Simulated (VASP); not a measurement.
**VASP 6.6.1 run: SnGe**

INCAR

```
ISMEAR = -1
SIGMA = 0.02
LASPH = .TRUE.
GGA = ZZ
LREAL = .FALSE.
EDIFF = 1E-7
ENCUT = 520
LCHARG = .FALSE.
NBANDS = 21
NSW = 0
PREC = Accurate
LWAVE = .FALSE.
NELM = 81
IBRION = -1
ISIF = 2
```

KPOINTS

```
KPOINTS created by Atomic Simulation Environment
0
Gamma
8 8 8
0 0 0
```

POSCAR

```
Sn Ge
 1.0000000000000000
     0.0000000000000000    3.0655891980195684    3.0655891980195684
     3.0655891980195684    0.0000000000000000    3.0655891980195684
     3.0655891980195684    3.0655891980195684    0.0000000000000000
 Sn  Ge
   1   1
Cartesian
  0.0000000000000000 -0.0000000000000000 -0.0000000000000000
  1.5327945990097842  1.5327945990097842  1.5327945990097842
```

The recommended PBE PAW datasets give the neutral cell 28 valence electrons.

Command

```
mpirun -np 1 vasp_std
```

Standard output (part)

```
POSCAR found type information on POSCAR SnGe
 POSCAR found :  2 types and       2 ions
|     EEEEEEE  RRRRRR   RRRRRR   OOOOOOO  RRRRRR      ###     ###     ###     |
|     E        R     R  R     R  O     O  R     R     ###     ###     ###     |
|     E        R     R  R     R  O     O  R     R     ###     ###     ###     |
|     EEEEE    RRRRRR   RRRRRR   O     O  RRRRRR       #       #       #      |
|     E        R    R   R    R   O     O  R    R      ###     ###     ###     |
|     EEEEEEE  R     R  R     R  OOOOOOO  R     R     ###     ###     ###     |
|     Error: One of the selected functionals does not exist.                  |
|       ---->  I REFUSE TO CONTINUE WITH THIS SICK JOB ... BYE!!! <----       |
```

VASP stopped before the first electronic step.

Task: Find the fault in these files.

Result: Unknown functional word. VASP stopped before the first electronic step.

The VASP run behind this (2 atoms in its input) lasted 0.4 s of wall time on one MPI rank of Intel Xeon 6975P-C. The host was shared with other jobs, which can slow a run.
